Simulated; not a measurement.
## ²⁰¹Hg nuclear quadrupole resonance in HgTe under strain

Cell: an entry of the Crystallography Open Database (COD), relaxed with PBE at fixed cell and then changed (z compressed by 3 %, ions relaxed).

```
Hg Te
1.0
     0.00000    2.92150    2.83385
     2.92150    0.00000    2.83385
     2.92150    2.92150    0.00000
Hg Te
1 1
Cartesian
  0.0000 0.0000 0.0000
  2.9215 2.9215 2.8339
```

Sites (sets of like atoms) are named by element and the number of their first atom in this list.

Level of theory: DFT, PBE, plane waves and PAW, scalar-relativistic, 420 eV cutoff, Γ-centred 14×14×14 k-points, Fermi–Dirac smearing 0.05 eV.

²⁰¹Hg: I = 3/2, Q = 387.0 mb (year-2017 value). Static lattice, zero field.

Problem. Predict the zero-field ²⁰¹Hg lines of each site.

Solution. For I = 3/2 there is one line, ν = (|C_Q|/2)(1 + η²/3)^½.

| site | atoms | V_zz (10²¹ V/m²) | C_Q (MHz) | η | line frequencies (MHz) |
| --- | --- | --- | --- | --- | --- |
| Hg | 1 | -3.73 | -34.9 | 0.00 | 17.4 |

An axis of threefold or higher order runs through Hg, so V_zz lies along it and η is zero.

With no gap above 0.1 eV, as in a metal, the gradients can converge slowly in k. Spin–orbit coupling is left out, which by the program's warning shifts gradients at and beside heavy atoms such as Hg by some per cent, and by up to a factor of two. At this changed cell the PBE pressure is 14 GPa.

Time and hardware: the run behind this (2 atoms in its input) took 12 s (wall time) on one thread of Intel Xeon Platinum 8375C (Ice Lake), with a peak memory of 0.61 GiB. Command: `dft run input.yaml --threads 1 --pin off --max-ram 3072MiB --backend cpu --events-out ev --progress --plain --runs-dir out`. The host was shared with other jobs. The program was a development build.
